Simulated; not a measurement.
Free-standing sheet of BPF2 (a trial structure of the chair type):

```
CELL_PARAMETERS angstrom
3.27957 0.00000 0.00000
-1.63978 2.84019 0.00000
0.00000 0.00000 32.00000
ATOMIC_POSITIONS crystal
B 0.33333 0.66667 0.50972
P 0.66667 0.33333 0.49011
F 0.33333 0.66667 0.55303
F 0.66667 0.33333 0.43995
```

Theory: DFT PBE+D3(BJ), scalar-relativistic, plane waves, PAW. Plane waves to 420 eV, a k mesh through Γ of 9×9×1 on the computed 4-atom cell and Gaussian smearing (0.02 eV); no spin polarisation. The sheet is isolated along c (Coulomb cut-off).

Without a field its gap is 0.92 eV.

Question: An external electric field is applied along +c with the atoms held. How do the gap, the energy and the largest force respond?

Answer:
```csv
field (V/Å),gap,ΔE (meV/cell),largest force (eV/Å)
-0.20,0.93 eV,-15.2,0.125
+0.10,0.92 eV,5.0,0.063
+0.20,0.91 eV,8.2,0.126
+0.35,0.90 eV,9.7,0.222
```

Cost: 5 timed runs behind this (PBE+D3(BJ) single point; inputs of 4 atoms) took 4.7 to 44 s of wall time each (median 5 s), on one thread (processor not recorded). The program was a development build.
